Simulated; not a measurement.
The cell is a 10-atom cell of YSc3O6 built on A-La2O3 (relaxed group Pm); cell and atoms were relaxed with r2SCAN. The symmetry is Pm (No. 6, monoclinic); conventional cell a = 5.653 Å, b = 3.491 Å, c = 5.911 Å, β = 91.1°, 11.66 Å³ an atom. Around Sc lie 7 O at 2.03–2.50 Å; around Sc lie 7 O at 2.03–2.51 Å; around O lie 4 Sc at 2.02–2.26 Å; around O lie 3 Sc at 2.04–2.18 Å and 1 Y at 2.20 Å; around O lie 4 Sc at 2.27–2.57 Å and 2 Y at 2.40 Å; around Y lie 7 O at 2.18–2.45 Å; around Sc lie 7 O at 2.02–2.57 Å; around O lie 3 Sc at 2.06–2.07 Å and 1 Y at 2.45 Å (further sites aren't listed).

```cif
data_structure
_symmetry_space_group_name_H-M 'Pm'
_symmetry_Int_Tables_number 6
_cell_length_a 5.6534
_cell_length_b 3.4912
_cell_length_c 5.9112
_cell_angle_alpha 90.000
_cell_angle_beta 91.110
_cell_angle_gamma 90.000
_cell_volume 116.65
loop_
_atom_site_label
_atom_site_type_symbol
_atom_site_symmetry_multiplicity
_atom_site_Wyckoff_symbol
_atom_site_fract_x
_atom_site_fract_y
_atom_site_fract_z
_atom_site_occupancy
Sc1 Sc 1 a 0.74889 0.00000 0.67575 1
Sc2 Sc 1 b 0.25289 0.50000 0.82079 1
O1 O 1 a 0.34828 0.00000 0.67164 1
O2 O 1 b 0.63867 0.50000 0.81662 1
O3 O 1 a 0.98959 0.00000 0.98799 1
Y1 Y 1 b 0.76988 0.50000 0.16855 1
Sc3 Sc 1 a 0.26661 0.00000 0.33689 1
O4 O 1 b 0.33625 0.50000 0.16393 1
O5 O 1 a 0.63888 0.00000 0.34768 1
O6 O 1 b 0.01007 0.50000 0.51016 1
```

The questions ask for values computed with an electronic-structure code on this geometry. All values are calculated for a non-magnetic cell, which may be hypothetical.

Task: Is there a gap with PBE, and of what kind?

Result: The PBE gap is indirect, 3.57 eV (Γ to Γ–Z (0.70 of the way from Γ)), below the direct gap of 4.04 eV at Γ.

Task: Estimate the gap with PBE+SOC on 4×8×4.

Result: PBE+SOC gives an indirect gap of 3.57 eV, from Γ to Γ–Z (0.72 of the way from Γ); the least direct gap is 4.04 eV at Γ. The gap differs by 0.00 eV from PBE's.

Task: Estimate the gap with HSE06 on 4×4×4.

Result: HSE06 gives an indirect gap of 5.23 eV, from Γ to Γ–Z (0.72 of the way from Γ); the least direct gap is 5.62 eV at Γ. The gap differs by +1.66 eV from PBE's.

Task: Order these levels by the gap that they give, smallest first.
A. r2SCAN
B. PBE0
C. HSE06
D. PBE

Result: D (3.57 eV), A (4.04 eV), C (5.23 eV), B (5.98 eV).

Task: How strongly does the crystal screen a field with clamped ions (r2SCAN)?

Result: The electronic dielectric tensor ε∞ is a tensor with principal values 4.30, 4.65, 4.69. Born charges, averaged over directions: Sc +3.71 to +3.79, O -2.55 to -2.48, Y +3.86 e.

Only the levels marked +SOC include spin-orbit coupling.

Where an edge lies off the special points, it is a point of the mesh or the k point where a search put PBE's edge or least direct gap, reused for the other functionals, whose own edges may lie a little apart.

The meshes of the hybrids are coarse, so their gaps aren't converged to the digits shown.

Timing: 8 timed runs behind this (inputs of 10 atoms) took 14 s to 3.1 min of wall time each (median 2.1 min), on 4 threads of Arm Neoverse V2. Of these: PBE band structure, 14 s; r2SCAN single point, 19 s; PBE relaxation, 95 s; r2SCAN relaxation, 2.6 min; HSE06 single point, 2.8 min; PBE0 single point, 3 min. Launch command: `dft run input.yaml --threads 4 --pin off --max-ram 6451MiB --backend cpu --events-out ev --progress --plain --runs-dir out`. This isn't a like-for-like benchmark. The hosts were shared, so the times are rough. The program was a development build.
